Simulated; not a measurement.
Two free-standing sheets computed with a plane-wave code: NaF (honeycomb monolayer, relaxed with r2SCAN, a = 3.686 Å); WSi₂As₄ (MoSi2N4-type monolayer, relaxed with r2SCAN, a = 3.604 Å). Levels count from the vacuum; they are Kohn-Sham or hybrid levels of free sheets, without interface dipoles, strain from stacking or quasiparticle shifts. The cells were built from prototypes, so some may not be known phases; spin polarisation is off.

```tsv
level	NaF valence top (eV)	NaF conduction bottom (eV)	WSi2As4 valence top (eV)	WSi2As4 conduction bottom (eV)
PBE	-6.88	-1.40	-4.66	-4.18
r2SCAN	-7.27	-0.91	-4.83	-4.28
HSE06	-8.36	-1.06	-4.92	-4.19
```

**Question.** Work out the band offsets of the pair with HSE06.

**Answer.** Valence offset: -4.92 − (-8.36) = 3.44 eV, with WSi₂As₄ on top. Conduction offset: |-1.06 − (-4.19)| = 3.13 eV, with WSi₂As₄ lower.

**Question.** Which type of alignment is that, and where do carriers collect?

**Answer.** Type I: both edges of WSi₂As₄ lie inside the gap of NaF, so electrons and holes collect in WSi₂As₄. All levels in the table give this type.

**Question.** What is the lattice mismatch?

**Answer.** (3.604 − 3.686)/3.686 = -2.2 %, so a stack forms a moiré pattern or strains both layers.

**Question.** Do the edges of NaF straddle the water redox levels at pH 0, −4.44 and −5.67 eV?

**Answer.** The conduction bottom, -1.06 eV, lies 3.38 eV above H⁺/H₂, and the valence top, -8.36 eV, 2.69 eV below O₂/H₂O: yes, before overpotentials and solvation.

No spin-orbit coupling is included; it can move band edges with weight on the heavy atoms by tenths of an eV.

The meshes of the hybrids are coarse, so their gaps aren't converged to the digits shown.

Run times: 10 timed runs behind this (inputs of 2 to 7 atoms) took 5.5 s to 14 min of wall time each (median 30 s), on 2 to 4 threads of AMD EPYC 7R13 (Zen 3) or Arm Neoverse V1, plus one NVIDIA H100 GPU for 3 of the runs. Of these: PBE band structure (2 runs), 5.5 to 26 s each on 2 to 4 threads; HSE06 single point (2 runs), 27 s to 14 min each on 2 to 4 threads, plus one NVIDIA H100 GPU for one of the runs. Each time covers all that its run computed. The hosts were shared, and the program was a development build.
